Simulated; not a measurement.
**O-17 NMR of the central transition in BPO4**

Cell: a structure deposited in the COD, ions relaxed with PBE at fixed cell.

Space group P3_121 (No. 152); a = 4.4605, c = 9.9000 Å, γ = 120.00°.

```
site  Wyckoff  site symmetry       x       y       z
   B       3a            .2.  0.4633  0.0000  0.3333
   P       3b            .2.  0.4625  0.0000  0.8333
  O7       6c              1  0.4018  0.2870  0.8884
 O13       6c              1  0.4037  0.2748  0.3829
```

One atom of each set is listed.

Method: Kohn–Sham DFT, HSE06, plane waves and PAW, scalar-relativistic, 420 eV cutoff, Γ-centred 4×4×2 k-points, Fermi–Dirac smearing 0.02 eV.

O-17 has I = 5/2 and Q = -25.58 mb (Pyykkö 2018); at 23.5 T its Larmor frequency is ν₀ = 135.7 MHz. Only the quadrupole interaction is simulated: positions count from each site's isotropic chemical shift, and J coupling is left out, as are shift anisotropy and dipolar coupling, which fast spinning averages.

Problem. What does the O-17 spectrum (fast magic-angle spinning) show for each site?

Solution. 

| site | first shell | C_Q (MHz) | η | P_Q (MHz) | δ_QIS (ppm) | breadth (kHz) |
| --- | --- | --- | --- | --- | --- | --- |
| O7 | 1 B at 1.47 Å, 1 P at 1.53 Å, angle 136° | -8.32 | 0.31 | 8.45 | -23.3 | 7.26 |
| O13 | 1 B at 1.46 Å, 1 P at 1.54 Å, angle 137° | -8.25 | 0.33 | 8.39 | -23.0 | 7.17 |

δ_QIS = −(ν_Q²/30ν₀²)[I(I+1) − 3/4](1 + η²/3) × 10⁶ ppm with ν_Q = 3|C_Q|/[2I(2I−1)]; it falls as 1/B₀² in ppm, and the breadth as 1/B₀ in kHz.

At O7 and O13 V_zz runs parallel to the line that joins its two neighbours (within 6°) in each case.

The largest force is 0.6 eV/Å, so the atoms aren't at the calculated equilibrium and relaxing them would move these values.

Hardware: 1 thread of Arm Neoverse N1 (aarch64; 36 cores open to the job, memory cap 3.0 GiB, no GPU), a shared host with a load of 1.0 a core. Wall time 5.4 min, CPU time 5.4 min, peak memory 1.9 GiB.
